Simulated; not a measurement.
An input:

```yaml
crystal:
  lattice:
    - [-1.5658453107, 1.5650426112, 1.1779076221]
    - [1.5650426112, -1.5658453107, 1.1779076221]
    - [2.8224671296, 2.8224671296, -1.1793777676]
  atoms:
    - { symbol: Fe, position: [0.9999500018, 4.99982e-05, 0.0], spin: 2.834 }
    - { symbol: Fe, position: [0.7500499982, 0.2499500018, 0.5], spin: 2.834 }
hamiltonian:
  xc: r2scan
  pseudopotentials:
    kind: paw
    paw:
      Fe: "pseudopotentials/Fe.paw"
basis:
  ecutwfc: 500
  fft_grid_basis: typed
kpoints:
  mp_grid: { grid: [17, 17, 9], shift: [0, 0, 0] }
magnetization:
  spin_polarized: true
scf:
  occupations: { method: fermi_dirac, width: 0.05 }
  lower_state_search: "off"
output:
  stress: true
  write_density: true
  write_potential: true
  elf: true
  volumetric_format: npy
```

Terminal output

```
Engine: dft, x86_64-unknown-linux-gnu
Pseudopotentials: kind: paw
Pseudopotential: Fe, paw, valence charge 16, recommended cutoff 500 eV (meta_gga) 
Functional definition: r2SCAN
  parameter k0 = 0.174
  parameter k1 = 0.065
  parameter a1 = 4.9479
  exchange = r2scan_x(k0 = k0, k1 = k1, a1 = a1)
  correlation = r2scan_c
Crystal: 2 atoms, lattice volume = 20.815 Å³
Basis set: ecut = 500 eV, 535 PW (Γ), exchange–correlation on 80×80×128 points (64 copies of the dense FFT grid, shifted against one another)
Bands: 23, of which v1, the nominal top of the filled ones, is band 16 counted from 1 (15 counted from 0)
Symmetry: 4 space group operations
Space group: C2/c (ITA 15), of the structure as read, at distance tolerance 2.8e-5 Å
Magnetic group: BNS 15.85 (UNI 92), of the structure as read, at distance tolerance 2.8e-5 Å
k-points: 693 of 2601
Non-local potential: Fe, projectors of the file, l = 0: 3, l = 1: 2, l = 2: 3, l = 3: 1
PAW form: soft (Blöchl's): semilocal exchange-correlation on the pseudo side does not see the compensation charge
PAW frozen core: Fe, regenerated for the run's functional (the file was generated under x = pbe(κ = 0.804, μ = 0.2195149727645171), c = pbe(β = 0.06672455060314922))
PAW one-centre angular grid: Fe, 590 points (default); XC on 160 Gauss nodes
Initial density: superposition of atomic densities (chi_scale 0.1, normalization cell)
Starting moments: Σ|m| = 5.668 μB on 2 of 2 sites
Initial wavefunctions: pseudopotential atomic-orbital guess
Functional: x = r2scan, c = r2scan; τ floored in thin density (d = 2e-4 eV/Å³)
iter 1 solved again at ethr=1.73e-3 eV; its pass at ethr=3.10e-3 eV (dr2=5.53e-1 eV) is discarded
SCF iter   1: F=-8970.821407 eV  HF=-8970.329318 eV  |F-HF|=4.92e-1  |Δ(HF+E_count)|=         —  Δρ=4.70e-2 (↑3.37e-2 ↓4.70e-2)  dr2=5.54e-1  dr2_τ=4.61e-2  dr2_m=1.01e-1  M=5.049 μB ∫|m|=5.083 μB  β_m=0.30  ethr=1.73e-3  ⟨swp⟩=1.0  Hψ=176146  notcnv=0
SCF iter   2: F=-8971.155257 eV  HF=-8970.751540 eV  |F-HF|=4.04e-1  |Δ(HF+E_count)|=   4.22e-1  Δρ=3.38e-2 (↑1.23e-2 ↓3.38e-2)  dr2=1.05e-1  dr2_τ=3.83e-3  dr2_m=7.92e-2  M=5.086 μB ∫|m|=5.182 μB  β_m=1.00  ethr=1.73e-3  ⟨swp⟩=2.5  Hψ=58785  notcnv=0  κ⁻¹=1.0e0(r=1)
SCF iter   3: F=-8971.289155 eV  HF=-8971.070638 eV  |F-HF|=2.19e-1  |Δ(HF+E_count)|=   3.19e-1  Δρ=1.80e-2 (↑7.99e-3 ↓1.80e-2)  dr2=2.18e-2  dr2_τ=5.75e-4  dr2_m=2.64e-2  M=5.042 μB ∫|m|=5.343 μB  β_m=1.00  ethr=3.27e-4  ⟨swp⟩=2.7  Hψ=74948  notcnv=0  defer=195  κ⁻¹=4.0e-3(r=2)
SCF iter   4: F=-8971.312738 eV  HF=-8971.135629 eV  |F-HF|=1.77e-1  |Δ(HF+E_count)|=   6.50e-2  Δρ=1.31e-2 (↑1.31e-2 ↓2.12e-3)  dr2=2.03e-2  dr2_τ=1.16e-4  dr2_m=8.03e-3  M=5.064 μB ∫|m|=5.440 μB  β_m=1.00  ethr=6.83e-5  ⟨swp⟩=2.7  Hψ=76811  notcnv=0  defer=1851  κ⁻¹=4.1e-4(r=3)
SCF iter   5: F=-8971.324102 eV  HF=-8971.202268 eV  |F-HF|=1.22e-1  |Δ(HF+E_count)|=   6.66e-2  Δρ=4.40e-3 (↑4.40e-3 ↓1.40e-3)  dr2=1.58e-3  dr2_τ=8.06e-5  dr2_m=1.28e-3  M=5.073 μB ∫|m|=5.476 μB  β_m=1.00  ethr=6.35e-5  ⟨swp⟩=2.3  Hψ=57732  notcnv=0  defer=1944  κ⁻¹=9.5e-5(r=4)
SCF iter   6: F=-8971.327291 eV  HF=-8971.256610 eV  |F-HF|=7.07e-2  |Δ(HF+E_count)|=   5.43e-2  Δρ=3.55e-3 (↑3.55e-3 ↓7.97e-4)  dr2=1.51e-3  dr2_τ=1.66e-5  dr2_m=6.41e-4  M=5.087 μB ∫|m|=5.502 μB  β_m=1.20  ethr=4.93e-6  ⟨swp⟩=2.0  Hψ=61722  notcnv=0  defer=1977
Mixer restart at iter 6: flushing history
spin-set hold released at iteration 6 (site moments contracting): the magnetisation degrees of freedom join the quasi-Newton model from the next iteration; the mixer history was flushed
SCF iter   7: F=-8971.329278 eV  HF=-8971.285875 eV  |F-HF|=4.34e-2  |Δ(HF+E_count)|=   2.93e-2  Δρ=1.42e-3 (↑1.42e-3 ↓5.47e-4)  dr2=2.62e-4  dr2_τ=8.59e-6  dr2_m=9.17e-5  M=5.098 μB ∫|m|=5.521 μB  β_m=1.20  ethr=4.72e-6  ⟨swp⟩=2.0  Hψ=50350  notcnv=0  defer=1978  κ⁻¹=1.0e0(r=1)
SCF iter   8: F=-8971.330944 eV  HF=-8971.316116 eV  |F-HF|=1.48e-2  |Δ(HF+E_count)|=   3.02e-2  Δρ=1.10e-3 (↑1.10e-3 ↓4.79e-4)  dr2=8.09e-5  dr2_τ=1.82e-6  dr2_m=8.78e-5  M=5.111 μB ∫|m|=5.543 μB  β_m=1.20  ethr=8.18e-7  ⟨swp⟩=2.1  Hψ=61242  notcnv=0  defer=1981  κ⁻¹=2.8e-2(r=2)
SCF iter   9: F=-8971.331334 eV  HF=-8971.322553 eV  |F-HF|=8.78e-3  |Δ(HF+E_count)|=   6.44e-3  Δρ=8.10e-4 (↑8.10e-4 ↓3.99e-4)  dr2=3.99e-5  dr2_τ=1.01e-6  dr2_m=4.97e-5  M=5.116 μB ∫|m|=5.551 μB  β_m=1.20  ethr=2.53e-7  ⟨swp⟩=2.0  Hψ=52016  notcnv=0  defer=1981  κ⁻¹=6.7e-4(r=3)
SCF iter  10: F=-8971.331952 eV  HF=-8971.331957 eV  |F-HF|=4.45e-6  |Δ(HF+E_count)|=   9.40e-3  Δρ=1.67e-4 (↑1.06e-4 ↓1.67e-4)  dr2=8.48e-6  dr2_τ=1.01e-7  dr2_m=3.10e-7  M=5.134 μB ∫|m|=5.578 μB  β_m=1.20  ethr=1.25e-7  ⟨swp⟩=3.2  Hψ=70806  notcnv=0  defer=1983  κ⁻¹=8.4e-5(r=4)
SCF iter  11: F=-8971.331957 eV  HF=-8971.331946 eV  |F-HF|=1.08e-5  |Δ(HF+E_count)|=   1.02e-5  Δρ=1.09e-4 (↑1.09e-4 ↓7.86e-5)  dr2=2.89e-7  dr2_τ=2.16e-8  dr2_m=1.50e-6  M=5.134 μB ∫|m|=5.579 μB  β_m=1.20  ethr=2.65e-8  ⟨swp⟩=2.0  Hψ=53292  notcnv=0  defer=1979  κ⁻¹=6.6e-5(r=5)
SCF iter  12: F=-8971.331959 eV  HF=-8971.331954 eV  |F-HF|=5.01e-6  |Δ(HF+E_count)|=   8.10e-6  Δρ=2.46e-5 (↑2.46e-5 ↓1.56e-5)  dr2=9.87e-8  dr2_τ=2.18e-9  dr2_m=2.85e-8  M=5.135 μB ∫|m|=5.580 μB  β_m=1.20  ethr=3.13e-10  ⟨swp⟩=11.9  Hψ=239273  notcnv=0  κ⁻¹=6.2e-5(r=6)
SCF iter  13: F=-8971.331960 eV  HF=-8971.331958 eV  |F-HF|=1.96e-6  |Δ(HF+E_count)|=   3.38e-6  Δρ=1.83e-5 (↑1.83e-5 ↓1.39e-5)  dr2=3.83e-8  dr2_τ=9.72e-10  dr2_m=2.20e-8  M=5.135 μB ∫|m|=5.581 μB  β_m=1.20  ethr=3.09e-10  ⟨swp⟩=8.4  Hψ=203707  notcnv=0  κ⁻¹=2.5e-6(r=7)
```

The run was cut off at its time limit.

The r2SCAN equation of state behind this (2 atoms in its input) was stopped at its time limit after 2.9 min of wall time on one thread of Intel Xeon Platinum 8259CL (Skylake/Cascade Lake). Launch command: `dft run input.yaml --threads 1 --pin off --max-ram 3584MiB --backend cpu --events-out ev --progress --plain --runs-dir out`. The host was shared with other jobs. The program was a development build.
